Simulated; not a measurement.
# KIO3: the cost of one run

Method: DFT LDA, scalar-relativistic, plane waves, PAW.

1 further run of the same task is left out (set aside as unsound or not needed).

### 1 The starting structure

Symmetry: R3m, No. 160, trigonal system. The conventional cell has a = 6.340 Å, b = 6.340 Å, c = 7.924 Å, α = 90.00°, β = 90.00°, γ = 120.00°. K (site symmetry 3m) is surrounded by 9 O at 3.01 to 3.21 Å. Around I (site symmetry 3m) lie 3 O at 1.79 Å. Around O (site symmetry m) lie 1 I at 1.79 Å.

As a file:

```
CELL_PARAMETERS angstrom
3.16980 1.83008 2.64140
-3.16980 1.83008 2.64140
0.00000 -3.66017 2.64140
ATOMIC_POSITIONS crystal
K 0.00930 0.00930 0.00930
I 0.50000 0.50000 0.50000
O 0.54420 0.10720 0.54420
O 0.54420 0.54420 0.10720
O 0.10720 0.54420 0.54420
```

The structure comes from the Crystallography Open Database.

### 2 Quick check of gap, pressure and forces

input.yaml reads:

```yaml
crystal:
  lattice:
    - [3.1697989933, 1.830084302, 2.6414]
    - [-3.1697989933, 1.830084302, 2.6414]
    - [0.0, -3.6601686041, 2.6414]
  atoms:
    - { symbol: K, position: [0.0093, 0.0093, 0.0093] }
    - { symbol: I, position: [0.5, 0.5, 0.5] }
    - { symbol: O, position: [0.5442, 0.1072, 0.5442] }
    - { symbol: O, position: [0.5442, 0.5442, 0.1072] }
    - { symbol: O, position: [0.1072, 0.5442, 0.5442] }
basis:
  ecutwfc: 420
kpoints:
  mp_grid: { grid: [6, 6, 6] }
hamiltonian:
  xc: lda
scf:
  occupations: { method: gaussian, width: 0.1 }
output:
  forces: true
  stress: true
  eigenvalues: true
```

Run with:

```sh
$ dft run input.yaml --threads 1 --pin off --max-ram 1228MiB --backend cpu --events-out ev --progress --plain --runs-dir out
```

Q: Estimate wall time and peak memory on 1 thread of an x86-64 CPU, shared host.

About 6 s, with a peak of 0.42 GiB.
